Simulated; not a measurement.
# ScTaO₂: rattling a relaxed structure

The cell was found from a structure generator's guess, not taken from experiment.

All numbers below come from DFT PBE, scalar-relativistic, plane waves, PAW. Settings: cutoff 420 eV, Γ-centred mesh 18×18×18 on the computed 4-atom cell, Gaussian smearing of 0.10 eV; no spin polarisation.

The cell below (4 atoms, space group R-3m (No. 166)) is relaxed within its symmetry.

```xyz
4
Lattice="1.4761 0.8522 5.8802 -1.4761 0.8522 5.8802 0.0000 -1.7045 5.8802" Properties=species:S:1:pos:R:3 pbc="T T T"
Sc    0.0000    0.0000    8.8203
Ta    0.0000    0.0000    0.0000
O     0.0000    0.0000    4.3340
O     0.0000    0.0000   13.3065
```

For the test a repeat of it with 8 atoms (edges 2.95, 5.11, 6.12 Å) was strained at random (σ = 1.5 % a component), the atoms were moved at random (σ = 0.05 Å), and all was relaxed again on a coarse 8×4×8 mesh (in the run’s order of axes) with 0.20 eV smearing, with no symmetry imposed.

These runs have no spin–orbit coupling, which can matter for Ta.

Problem. Is the structure stable against such a distortion?

Solution. It returns, within 1 meV/atom of the unmoved cell on that mesh and with the same symmetry when read at 0.1 Å (C2/m at 0.01 Å, so small strains and shifts remain). So it is stable against the distortions that fit this cell and that this random move excites. Modes that don't fit the cell aren't tested. Another cell of ScTaO2 relaxed alike, in Pmmm, lies 161 meV/atom lower, so this cell isn't the stable form at this level.

Wall time of the runs, where recorded: PBE single point (8 atoms), 13 s; PBE cell relaxation (3 runs, 4 to 8 atoms), 2.8 to 7.5 min each. They ran on one thread of Arm Neoverse V2. Launch command: `dft run input.yaml --threads 1 --pin off --max-ram 2560MiB --backend cpu --events-out ev --progress --plain --runs-dir out`. The times give a sense of scale, and aren't a controlled comparison. The hosts were shared with other jobs. The program was a development build.
